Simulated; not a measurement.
two structures of Ti3Nb, a comparison of enthalpies under pressure

Computed with an electronic-structure code, Python API.

The cells in order, each with its output:

**Cell 1**
```python
import dft as az
import numpy as np
from tabulate import tabulate
```

**Cell 2**
```python
def cu3au(A, B, a):
    return (
        az.Lattice.cubic(a)
        .space_group(221)
        .atom(A, [0, 0, 0])
        .atom(B, [0, 0.5, 0.5])
    )
```

**Cell 3**
```python
def reo3(first, second, a):
    return (
        az.Lattice.cubic(a)
        .space_group(221)
        .atom(first, [0, 0, 0])
        .atom(second, [0.5, 0, 0])
    )
```

**Cell 4**
```python
def compute(name, crystal, pressure=0.0):
    calc = (
        crystal.calculation()
        .scf(extra_bands=8)
        .accuracy("low")
        .functional("pbesol")
        .basis(520)
        .kpoints(spacing=0.26)
        .occupations("fermi_dirac", width=0.05)
    )
    calc = calc.relax(force_tolerance=0.02, cell=True, pressure=pressure)
    return calc.run()
```

**Cell 5**
```python
def volume_per_atom(outcome):
    return abs(np.linalg.det(outcome.lattice.cell_ang)) / len(outcome.lattice.sites)
```

**Cell 6**
```python
phases = {}
phases["Cu3Au"] = cu3au("Nb", "Ti", 4.13)
phases["ReO3"] = reo3("Nb", "Ti", 4.51)
```

**Cell 7**
```python
# H = E + PV, with 1 eV per cubic angstrom equal to 160.2 GPa
pressures = [0, 10, 20, 30]
enthalpy, volume = {name: [] for name in phases}, {name: [] for name in phases}
for p in pressures:
    for name, crystal in phases.items():
        o = compute(name, crystal, pressure=p)
        volume[name].append(volume_per_atom(o))
        enthalpy[name].append(o.report["energy_sigma0_ev"] / len(o.lattice.sites) + p * volume[name][-1] / 160.21766)
gap = np.array(enthalpy["ReO3"]) - np.array(enthalpy["Cu3Au"])
rows = [(p, va, vb, 1000 * d) for p, va, vb, d in zip(pressures, volume["Cu3Au"], volume["ReO3"], gap)]
print(tabulate(rows, headers=["P (GPa)", "V Cu3Au (A^3/atom)", "V ReO3 (A^3/atom)", "H(ReO3) - H(Cu3Au) (meV/atom)"], floatfmt=".4f", tablefmt="psql"))
crossings = [p0 - g0 * (p1 - p0) / (g1 - g0) for p0, p1, g0, g1 in zip(pressures, pressures[1:], gap, gap[1:]) if g0 * g1 < 0]
print("crossing near", [round(float(p), 1) for p in crossings], "GPa") if crossings else print("no crossing in this range")
```
Output:
```text
+-----------+----------------------+---------------------+---------------------------------+
|   P (GPa) |   V Cu3Au (A^3/atom) |   V ReO3 (A^3/atom) |   H(ReO3) - H(Cu3Au) (meV/atom) |
|-----------+----------------------+---------------------+---------------------------------|
|         0 |              16.9300 |             27.2001 |                       1626.0263 |
|        10 |              15.8304 |             23.7559 |                       2186.3085 |
|        20 |              14.9675 |             21.5252 |                       2636.6723 |
|        30 |              14.2649 |             19.8782 |                       3012.9488 |
+-----------+----------------------+---------------------+---------------------------------+
no crossing in this range
```

These settings explore the input space; cutoff and mesh may be short of convergence. At a fixed pressure a relaxation lowers the enthalpy F + PV, while F alone can rise. For the metals among these phases the mesh is modest: differences between phases can be off by up to 40 meV an atom. Only these two structures are compared, at zero temperature and with their symmetry kept; either may be hypothetical, and another phase may be lower than both. Differences under about 40 meV an atom lie within the error of mesh and functional. The cells are prototypes set up for this calculation and needn't exist. Finished in 2.4 min on 1 thread of Arm Neoverse V1, on a shared host, peak memory 0.52 GiB.

(Lines on the test bed's own set-up are left out of the output.)
